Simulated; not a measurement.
# LaS, relaxed from a wurtzite start to space group P6_3/mmc (read at 0.02 Å)

Computed with an electronic-structure code (plane waves, PAW, 420 eV cutoff): PBE, scalar-relativistic, no spin polarisation, Γ-centred 10×10×6 mesh, 0.05 eV Gaussian smearing. The datasets are the program's generated set soft_2.

```cif
data_structure
_symmetry_space_group_name_H-M 'P6_3/mmc'
_symmetry_Int_Tables_number 194
_cell_length_a 4.9464
_cell_length_b 4.9464
_cell_length_c 5.8386
_cell_angle_alpha 90.000
_cell_angle_beta 90.000
_cell_angle_gamma 120.000
_cell_volume 123.71
loop_
_atom_site_label
_atom_site_type_symbol
_atom_site_symmetry_multiplicity
_atom_site_Wyckoff_symbol
_atom_site_fract_x
_atom_site_fract_y
_atom_site_fract_z
_atom_site_occupancy
La1 La 2 c 0.66667 0.33333 0.75000 1
S1 S 2 d 0.66667 0.33333 0.25000 1
```

This is a trial structure; measured cells of the compound in the Crystallography Open Database are in space group Fm-3m (rock salt).

**Question.** Which orbitals carry the states at the Fermi level, and how many states are there?

**Answer.** Within 0.1 eV of it: La 5d 75 %, La 4f 17 % (shares among the projected shells; no valence p shell of La is among them). The density of states at the Fermi level is about 4 states/eV per cell, averaged over 0.3 eV.

Density of states (tetrahedra, averaged over 0.5 eV; states/eV per cell of 4 atoms; energy in eV from the Fermi level; projections on Löwdin-orthogonalised atomic orbitals, summed over sites):

```
    E  total  La 4f  S 3p  La 5d  La 6s  La 5p
-5.10    2.7    0.0   1.7    0.5    0.3    0.0
-4.60    6.9    0.1   4.8    1.4    0.4    0.1
-4.10    8.0    0.2   5.9    1.7    0.1    0.2
-3.60    6.4    0.2   5.1    0.8    0.0    0.3
-3.10    0.0    0.0   0.0    0.0    0.0    0.0
-2.60    0.0    0.0   0.0    0.0    0.0    0.0
-2.10    0.0    0.0   0.0    0.0    0.0    0.0
-1.60    0.0    0.0   0.0    0.0    0.0    0.0
-1.10    0.4    0.0   0.0    0.4    0.0    0.0
-0.60    1.4    0.1   0.0    1.3    0.0    0.0
-0.10    3.4    0.5   0.1    2.5    0.1    0.0
 0.40    4.2    1.3   0.2    2.1    0.3    0.0
 0.90    5.9    3.9   0.1    1.5    0.2    0.0
 1.40   38.9   36.2   0.1    2.1    0.1    0.0
 1.90   10.7    8.4   0.1    1.8    0.1    0.0
```

A formal count (La³⁺, S²⁻) leaves 1 electron a formula unit beyond the anions' closed shells. It goes into the bands above the anion p states, which fits the metal found.

Scalar-relativistic only: spin–orbit splittings of the heavy atoms' levels are missing.

Cost: the PBE single point behind this (4 atoms in its input) needed 41 s of wall time on 2 threads of Arm Neoverse V1, with a peak memory of 0.6 GiB. Command: `dft run input.yaml --threads 2 --pin off --max-ram 2662MiB --backend cpu --events-out ev --progress --plain --runs-dir out`. The host was shared, and the program was a development build.
